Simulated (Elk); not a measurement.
A metal with nuclear charge 43.73 (Tc–Ru)

The nuclei carry fractional charges, and the cell as many electrons: an alchemical model of alloying.

Elk 11.2.3 (with local patches), all-electron APW+lo, LDA, scalar-relativistic bands, R·Kmax = 7.5, lmax = 8, energies extrapolated to zero smearing, Fermi–Dirac smearing of 0.082 eV, spheres of 2.31 bohr, meshes bcc 18×18×18, fcc 18×18×18, hcp 17×17×9; all structures at 13.15 Å³/atom, hcp at c/a = 1.62. For eight real non-magnetic metals such differences agreed with a second LAPW code within 2 meV/atom on the same meshes, but the meshes themselves leave up to 10 meV/atom. N(EF) comes from the interpolated density of states. The volume was set, not relaxed.

Task: Which structure is lowest at this volume?

Result: hcp, 141 meV/atom below fcc:

```csv
structure,"E − E(bcc, no spin) (meV/atom)","N(EF), interpolated DOS (states/eV/atom)"
bcc,0.0,1.58
fcc,-516.4,1.07
hcp,-657.8,0.81
```

Time and hardware: 3 timed runs behind this needed 32 to 73 s of wall time each, on one thread of Arm Neoverse N1. Launch command: `OMP_NUM_THREADS=1 elk`. The hosts were shared, so the times are rough.
